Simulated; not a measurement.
# MoN: the cost of one run

Program: an electronic-structure code. Level of theory: DFT PBE, scalar-relativistic, plane waves, PAW. These are calculated values, not measurements.

1 further run of the same task is left out (set aside as unsound or not needed).

**1. Starting point**

The structure is trigonal, space group R-3m (No. 166). Conventional cell: a = 3.210 Å, b = 3.210 Å, c = 6.829 Å, α = 90.00°, β = 90.00°, γ = 120.00°. Mo (site symmetry -3m) has 6 N at 2.17 Å as nearest neighbours. N (site symmetry -3m) has 6 Mo at 2.17 Å as nearest neighbours.

Coordinates:

```
CELL_PARAMETERS angstrom
3.21012 0.00000 0.00000
-1.60506 2.78005 0.00000
0.00000 0.00000 6.82852
ATOMIC_POSITIONS crystal
Mo 0.00000 0.00000 0.00000
N 0.66667 0.33333 0.16667
Mo 0.33333 0.66667 0.33333
N 0.00000 0.00000 0.50000
Mo 0.66667 0.33333 0.66667
N 0.33333 0.66667 0.83333
```

This is a trial structure built by rule; it need not be a known or stable form of this composition.

This cell was relaxed beforehand with the same method: volume 10.16 Å³/atom, gap on the mesh none (metal).

**2. Next: the stacking ABCACB**

Close-packed layers are stacked in the order given (letters for the first element, the second between them) and fully relaxed; h and k in a name mark layers with hexagonal and cubic surroundings. Energies count from the base stacking, -2670.0326 eV an atom.

The cell holds 6 Mo, 6 N: a = 3.210 Å, b = 3.210 Å, c = 13.657 Å, α = 90.00°, β = 90.00°, γ = 120.00°.

**3. Relaxation**

The input, input.yaml:

```yaml
crystal:
  lattice:
    - [3.2101198339, 0.0, 0.0]
    - [-1.6050599169, 2.7800453253, 0.0]
    - [0.0, 0.0, 13.6570363748]
  atoms:
    - { symbol: Mo, position: [0.0, 0.0, 0.0] }
    - { symbol: "N", position: [0.6666666667, 0.3333333333, 0.0833333333] }
    - { symbol: Mo, position: [0.3333333333, 0.6666666667, 0.1666666667] }
    - { symbol: "N", position: [0.0, 0.0, 0.25] }
    - { symbol: Mo, position: [0.6666666667, 0.3333333333, 0.3333333333] }
    - { symbol: "N", position: [0.3333333333, 0.6666666667, 0.4166666667] }
    - { symbol: Mo, position: [0.0, 0.0, 0.5] }
    - { symbol: "N", position: [0.3333333333, 0.6666666667, 0.5833333333] }
    - { symbol: Mo, position: [0.6666666667, 0.3333333333, 0.6666666667] }
    - { symbol: "N", position: [0.0, 0.0, 0.75] }
    - { symbol: Mo, position: [0.3333333333, 0.6666666667, 0.8333333333] }
    - { symbol: "N", position: [0.6666666667, 0.3333333333, 0.9166666667] }
basis:
  ecutwfc: 420
kpoints:
  mp_grid: { grid: [15, 15, 3] }
hamiltonian:
  xc: pbe
scf:
  occupations: { method: gaussian, width: 0.1 }
output:
  forces: true
  stress: true
  eigenvalues: true
  populations: true
relax:
  adjacent_minimum: "off"
  f_tol: 0.01
  max_steps: 45
  cell: { stress_tol: 0.05 }
```

The run is started by

```
dft run input.yaml --threads 2 --pin off --max-ram 4096MiB --backend cpu --events-out ev --progress --plain --runs-dir out
```

**Question.** How long does this run take on 2 threads of Intel Xeon 6975P-C (Granite Rapids), shared host, and how much memory does it need?

About 1.8 min, with a peak of 0.71 GiB.
